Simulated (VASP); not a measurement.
# Settings for KBr: molecular dynamics at constant energy

KBr, Fm-3m (no. 225), 8 atoms in the cell. LDA, molecular dynamics; PAW potentials Br, K_pv (LDA set). VASP 6.6.1.

Wanted: spread of the conserved energy within 1 meV/atom; rise of the mean potential energy above the start within 2 meV/atom; mean pressure within 0.5 GPa.

Ensemble: NVE; Starting temperature (K): 1400.

POSCAR:
```
KBr
1.0
    6.6000000000      0.0000000000      0.0000000000
    0.0000000000      6.6000000000      0.0000000000
    0.0000000000      0.0000000000      6.6000000000
Br K
4 4
Direct
    0.5000000000      0.0000000000      0.0000000000
    0.5000000000      0.5000000000      0.5000000000
    0.0000000000      0.0000000000      0.5000000000
    0.0000000000      0.5000000000      0.0000000000
    0.0000000000      0.0000000000      0.0000000000
    0.0000000000      0.5000000000      0.5000000000
    0.5000000000      0.0000000000      0.5000000000
    0.5000000000      0.5000000000      0.0000000000
```

The series start from Time step (fs): 1.5; Cutoff (eV): 220; k mesh: 2 × 2 × 2; Electronic algorithm: Normal. Each series keeps the choices made before it, and each single choice may use up half of a tolerance.

## Time step (fs)

| Time step (fs) | Spread of the conserved energy (meV/atom) | Rise of the mean potential energy above the start (meV/atom) | Mean pressure (GPa) | Time (s) |
|---|---|---|---|---|
| 4.5 | 0.2 | 33.0 | -0.96 | 15 |
| 3 | 0.1 | 35.5 | -0.94 | 23 |
| 2.25 | 0.1 | 36.7 | -0.93 | 29 |
| 1.5 | 0.0 | 36.6 | -0.94 | 41 |
| 0.75 (reference) | 0.0 | 37.1 | -0.93 | 83 |

## Cutoff (eV)

| Cutoff (eV) | Spread of the conserved energy (meV/atom) | Rise of the mean potential energy above the start (meV/atom) | Mean pressure (GPa) | Time (s) |
|---|---|---|---|---|
| 170 | 0.1 | 36.5 | -3.25 | 34 |
| 200 | 0.1 | 36.9 | -1.52 | 29 |
| 220 | 0.1 | 36.7 | -0.93 | 29 |
| 250 | 0.1 | 36.9 | -0.63 | 41 |
| 280 | 0.1 | 36.7 | -0.54 | 42 |
| 320 (reference) | 0.1 | 36.9 | -0.54 | 50 |

## k mesh

| k mesh | Spread of the conserved energy (meV/atom) | Rise of the mean potential energy above the start (meV/atom) | Mean pressure (GPa) | Time (s) |
|---|---|---|---|---|
| 1 × 1 × 1 | 0.0 | 0.1 | 4.01 | 20 |
| 2 × 2 × 2 | 0.1 | 36.9 | -0.63 | 41 |
| 3 × 3 × 3 | 0.1 | 36.3 | -0.56 | 91 |
| 4 × 4 × 4 (reference) | 0.1 | 36.3 | -0.56 | 158 |

## Electronic algorithm

| Electronic algorithm | Spread of the conserved energy (meV/atom) | Rise of the mean potential energy above the start (meV/atom) | Mean pressure (GPa) | Time (s) |
|---|---|---|---|---|
| Normal | 0.1 | 36.9 | -0.63 | 41 |
| Fast | 0.2 | 36.9 | -0.63 | 42 |
| VeryFast | 0.1 | 36.9 | -0.63 | 40 |
| All | 0.1 | 36.9 | -0.63 | 57 |

## Question

The rows run from the loosest to the tightest (no order: electronic algorithm). For each series: choose the loosest value from which every tighter one stays within half of the tolerance; where there is no order, keep the first row unless others stay within half of the tolerance and take at least 30 % less time, and then take the fastest.

## Answer

- Time step (fs): 2.25
- Cutoff (eV): 250
- k mesh: 2 × 2 × 2
- Electronic algorithm: Normal

## All choices together

| Input | Spread of the conserved energy (meV/atom) | Rise of the mean potential energy above the start (meV/atom) | Mean pressure (GPa) | Time (s) |
|---|---|---|---|---|
| defaults with a 3 fs step (naive) | 0.1 | 5.8 | 3.66 | 10 |
| chosen settings | 0.1 | 36.9 | -0.63 | 41 |
| reference settings throughout | 0.0 | 36.7 | -0.48 | 553 |

The tolerance is met.

## The input

INCAR:
```
SYSTEM = KBr
GGA = CA ; PREC = Normal
ENCUT = 250 ; EDIFF = 1E-5
NELMIN = 4 ; NELM = 60
ALGO = Normal ; LREAL = Auto
LASPH = .True. ; ISMEAR = 0
SIGMA = 0.05 ; ISYM = 0
LWAVE = .False. ; LCHARG = .False.
IBRION = 0 ; NSW = 27
POTIM = 2.25 ; TEBEG = 1400
MDALGO = 1 ; ANDERSEN_PROB = 0.0
ISIF = 2 ; RANDOM_SEED = 133114 0 0
KPAR = 4
```

KPOINTS:
```
Automatic mesh
0
Monkhorst-Pack
  2 2 2
  0 0 0
```

Commands:
```
cat potpaw_LDA.64/Br/POTCAR potpaw_LDA.64/K_pv/POTCAR > POTCAR
mpirun -np 4 vasp_std > vasp.out
```

Limits: 61 fs of 8 atoms are too short for converged averages; so short a run can't show a slow drift of the energy.

The chosen input took VASP 6.6.1 41 s on 4 cores (Intel Xeon Platinum 8259CL @ 2.50GHz (Skylake/Cascade Lake)), a shared host.
